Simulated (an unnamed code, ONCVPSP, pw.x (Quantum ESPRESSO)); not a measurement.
**protactinium (Pa) (bcc): variants of one ONCV potential in the solid**

```
Element                 : protactinium
Generator               : ONCVPSP 4.0.1.1 (patched build)
Type                    : optimised norm-conserving Vanderbilt (ONCV)
Functional              : PBE
Relativity              : scalar-relativistic
Frozen core             : [Xe] 4f14 5d10
Valence charge          : 13
Reference configuration : 5f2 6s2 6p6 6d1 7s2
Partial waves           : 6s+7s: rc 2.75 bohr, ncon 4, nbas 8, qcut 4.9 1/bohr, 2 projectors; 6p: rc 2.60 bohr, ncon 4, nbas 9, qcut 6.5 1/bohr, 2 projectors, debl 2.9 Ha; 6d: rc 3.55 bohr, ncon 4, nbas 9, qcut 3.8 1/bohr, 2 projectors, debl 0.7 Ha; 5f: rc 1.90 bohr, ncon 3, nbas 8, qcut 8.8 1/bohr, 2 projectors, debl 1.3 Ha
Local potential         : polynomial inside 1.20 bohr (lpopt 3, dvloc0 6 Ha)
Core correction         : Teter function, fcfact 2, rcfact 1.75
```

Crystal test: bcc Pa in pw.x 7.5, no spin, 13³ k-points, Fermi–Dirac smearing 0.01 Ry, cutoffs set for each file from its atomic test. The reference is all-electron LAPW (unnamed code) with the same functional, mesh and smearing; V0 and B0 come from Birch–Murnaghan fits to the pressures at five volumes. Errors are pseudo minus all-electron; Δ is the rms difference of the E(V) curves that follow from these fits, minima aligned, over ±6 % about the mean V0. Mesh and smearing are coarse, so the numbers serve the comparison and aren't converged zero-temperature values; the lattice is a test structure that the element need not adopt.

All-electron: a0 = 3.683 Å (V0 = 24.98 Å³/atom), B0 = 88.9 GPa.

Base: The largest radius (3.55 bohr) exceeds half the bond length (3.02 bohr), so the spheres overlap, which is one possible source of error among others. The generator flags a localised state at positive energy (s at 9 eV). Atomic configuration tests: 1 of 4 tests not solved or not reliable.

3 further variants are left out: they gave no file fit for a test, a broken result, the same result as the base, or pressures whose basis-set error rivals the error shown.

```tsv
change	cutoffs (Ry)	pw.x	a0 (Å)	a0 error (%)	B0 error (%)	Δ (meV/atom)	mean pressure error (GPa)
base	80/320	converged	3.691	+0.21	-0.8	3.0	+0.55
s: qcut 4.4; p: qcut 5.9; d: qcut 3.4; f: qcut 7.9	70/280	converged	3.687	+0.10	-1.1	1.4	+0.25
s: qcut 5.2; p: qcut 7; d: qcut 4.1; f: qcut 9.4	85/340	converged	3.692	+0.23	-0.7	3.4	+0.61
```

Timing: 3 of the runs behind this (ONCVPSP) took 8.4 s of wall time each, on one thread of Arm Neoverse N1. Launch command: `oncvpsp.x < Pa.dat > Pa.out`. The hosts were shared with other jobs.
